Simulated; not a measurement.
Method: DFT PBE, scalar-relativistic, plane waves, PAW. Settings: cutoff 420 eV, Γ-centred meshes spaced at most about 0.3 Å⁻¹, and about 0.25 Å⁻¹ or finer for metals (2π included), Gaussian smearing. No spin polarisation.

These are static total energies at zero pressure.

Two forms of Zr₂Zn₃N₂ were relaxed alike.

A.

```
Zr Zn N
1.0
     3.20716    0.00000    0.00000
    -1.60358    2.77748    0.00000
     0.00000    0.00000   11.42953
Zr Zn N
2 3 2
Direct
  0.33333 0.66667 0.23475
  0.00000 0.00000 0.00569
  0.66667 0.33333 0.45730
  0.33333 0.66667 0.80749
  0.00000 0.00000 0.63482
  0.00000 0.00000 0.34541
  0.66667 0.33333 0.11954
```

B.

```
Zr Zn N
1.0
    -1.61749    1.61749    9.18554
     1.61749   -1.61749    9.18554
     1.61749    1.61749   -9.18554
Zr Zn N
2 3 2
Direct
  0.18518 0.18518 0.00000
  0.81481 0.81481 0.00000
  0.42597 0.42597 0.00000
  0.57403 0.57403 0.00000
  0.00000 0.00000 0.00000
  0.30505 0.30505 0.00000
  0.69495 0.69495 0.00000
```

**Question.** Which is lower in energy, and by how much?

**Answer.** B is lower, by 77 meV/atom. A has space group P3m1 (No. 156), 14.5 Å³/atom and no gap on its mesh; B has space group I4/mmm (No. 139), 13.7 Å³/atom and no gap. Counting Zn or Zr atoms around N (for each partner element, those within 1.25 times its shortest distance or 1.15 times the sum of covalent radii, where it is the nearest in units of that sum or under 1.3; a plus sign parts groups by distance over the sum of covalent radii; a slash parts the counts of unlike sites), A has N 3+3/6 and B has N 5+1. The denser one is the lower, and pressure would at first widen the difference. Both come from invented guesses.

Cells relaxed within their symmetry can be saddle points.
